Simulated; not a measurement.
Computed with DFT PBE, scalar-relativistic, plane waves, PAW. All cells share a 420 eV cutoff and Γ-centred k meshes spaced at most about 0.3 Å⁻¹ (about 0.25 or finer for metals, 2π included). No spin polarisation in the final relaxations.

These are static total energies at zero pressure.

Two relaxed structures of ZrTi2N3:

A.

Space group P6_3/mmc (No. 194). a = 3.030 Å, b = 3.030 Å, c = 15.776 Å, α = 90.00°, β = 90.00°, γ = 120.00°
```tsv
atom	site	symmetry	x	y	z
Zr	2d	-6m2	0.3333	0.6667	0.7500
Ti	4f	3m.	0.3333	0.6667	0.0803
N	4e	3m.	0.0000	0.0000	0.6605
N	2a	-3m.	0.0000	0.0000	0.0000
```

B.

Space group I4/mmm (No. 139). a = 3.108 Å, b = 3.108 Å, c = 13.143 Å, α = 90.00°, β = 90.00°, γ = 90.00°
```tsv
atom	site	symmetry	x	y	z
Zr	2a	4/mmm	0.0000	0.0000	0.0000
Ti	4e	4mm	0.5000	0.5000	0.1738
N	4e	4mm	0.0000	0.0000	0.1698
N	2b	4/mmm	0.5000	0.5000	0.0000
```

Question: Which form is favoured at zero pressure, and by what margin per atom?

Answer: B is lower, by 89 meV/atom. A has space group P6_3/mmc (No. 194), 10.5 Å³/atom and no gap on its mesh; B has Zr and Ti ordered on rock salt sites, space group I4/mmm (No. 139), 10.6 Å³/atom and no gap. In A, Zr has 6 N at 2.25 Å, 6 Zr at 3.03 Å and 6 Ti at 3.20 Å; Ti has 6 N at 2.16 Å, 9 Ti at 3.03–3.08 Å and 3 Zr at 3.20 Å; N on a site of symmetry 3m is surrounded by 3 Ti at 2.16 Å, 3 Zr at 2.25 Å and 1 N at 2.53 Å; 1 more site not described. In B, around Zr lie 6 N at 2.20–2.23 Å, 4 Zr at 3.11 Å and 8 Ti at 3.17 Å; Ti is surrounded by 1 N at 2.06 Å, 5 N at 2.20–2.28 Å, 8 Ti at 2.97–3.11 Å and 4 Zr at 3.17 Å; N on a site of symmetry 4mm is surrounded by 1 Ti at 2.06 Å, 4 Ti at 2.20 Å and 1 Zr at 2.23 Å; 1 more site not described. Both come from invented guesses.

Cells relaxed within their symmetry can be saddle points.

Timing: of two of the runs behind this (PBE cell relaxation; inputs of 6 to 12 atoms), the shorter took 2.1 min of wall time and the longer 3.2 min, on one thread of Intel Xeon Platinum 8488C (Sapphire Rapids). Launch command: `dft run input.yaml --threads 1 --pin off --max-ram 2560MiB --backend cpu --events-out ev --progress --plain --runs-dir out`. The hosts were shared, so the times are rough. The program was a development build.
